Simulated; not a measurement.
The cell is BaCaSe2 as one 4-atom ordering (R-3m) on the rocksalt lattice; cell and atoms were relaxed with r2SCAN. The symmetry is R-3m (No. 166, trigonal); a = 4.442 Å, c = 21.889 Å in the conventional setting, 31.16 Å³ an atom. Ca has 6 Se at 3.04 Å; Ba has 6 Se at 3.26 Å; Se has 3 Ca at 3.04 Å and 3 Ba at 3.26 Å.

```
Ca Ba Se
1.0
     2.22078    1.28217    7.29633
    -2.22078    1.28217    7.29633
     0.00000   -2.56433    7.29633
Ca Ba Se
1 1 2
Direct
  0.00000 0.00000 0.00000
  0.50000 0.50000 0.50000
  0.25880 0.25880 0.25880
  0.74120 0.74120 0.74120
```

4 runs of the program on this cell differ in the functional (and in the settings that go with it). Levels are in eV from each run's valence top; v1 is the last filled band, c1 the first empty one.

Run A, mean stress -0.1 GPa (compression positive):

| point | v4 | v3 | v2 | v1 | c1 | c2 |
| --- | --- | --- | --- | --- | --- | --- |
| Γ | -1.25 | -0.09 | -0.09 | 0.00 | 4.48 | 5.19 |
| T | -0.81 | -0.81 | -0.68 | -0.68 | 4.98 | 5.42 |
| H₂ | -1.75 | -1.53 | -0.93 | -0.81 | 5.16 | 5.55 |

Run B, mean stress +0.3 GPa (compression positive):

| point | v4 | v3 | v2 | v1 | c1 | c2 |
| --- | --- | --- | --- | --- | --- | --- |
| Γ | -1.14 | -0.08 | -0.08 | 0.00 | 2.93 | 3.47 |
| T | -0.75 | -0.75 | -0.62 | -0.62 | 3.40 | 3.70 |
| H₂ | -1.54 | -1.35 | -0.83 | -0.73 | 3.49 | 3.86 |

Run C, mean stress -0.1 GPa (compression positive):

| point | v4 | v3 | v2 | v1 | c1 | c2 |
| --- | --- | --- | --- | --- | --- | --- |
| Γ | -1.21 | -0.08 | -0.08 | 0.00 | 3.83 | 4.48 |
| T | -0.78 | -0.78 | -0.66 | -0.66 | 4.29 | 4.74 |
| H₂ | -1.70 | -1.48 | -0.90 | -0.78 | 4.47 | 4.86 |

Run D, mean stress 0.0 GPa (compression positive):

| point | v4 | v3 | v2 | v1 | c1 | c2 |
| --- | --- | --- | --- | --- | --- | --- |
| Γ | -1.14 | -0.08 | -0.08 | 0.00 | 3.58 | 3.95 |
| T | -0.75 | -0.75 | -0.62 | -0.62 | 3.86 | 4.24 |
| H₂ | -1.55 | -1.36 | -0.83 | -0.73 | 3.94 | 4.33 |

**Question.** Match the runs to PBE, r2SCAN, HSE06, PBE0.

**Answer.** A is PBE0, B is PBE, C is HSE06, D is r2SCAN. In order of the gap: PBE 1.89, r2SCAN 2.28, HSE06 2.73, PBE0 3.40 eV.

No spin polarisation. The prototype was imposed, so other structures may be more stable.

The runs are scalar-relativistic, without spin-orbit coupling.

The stress of a hybrid is loosely converged in these runs.

Wall-clock times with 4 atoms in the input: PBE band structure, 18 s; r2SCAN single point, 22 s; PBE relaxation, 46 s; r2SCAN relaxation, 58 s; PBE0 single point, 5.8 min; HSE06 single point, 6.1 min. They ran on 2 threads of Arm Neoverse N1. Launch command: `dft run input.yaml --threads 2 --pin off --max-ram 2211MiB --backend cpu --events-out ev --progress --plain --runs-dir out`. The times give a sense of scale, and aren't a controlled comparison. The hosts were shared, and the program was a development build.
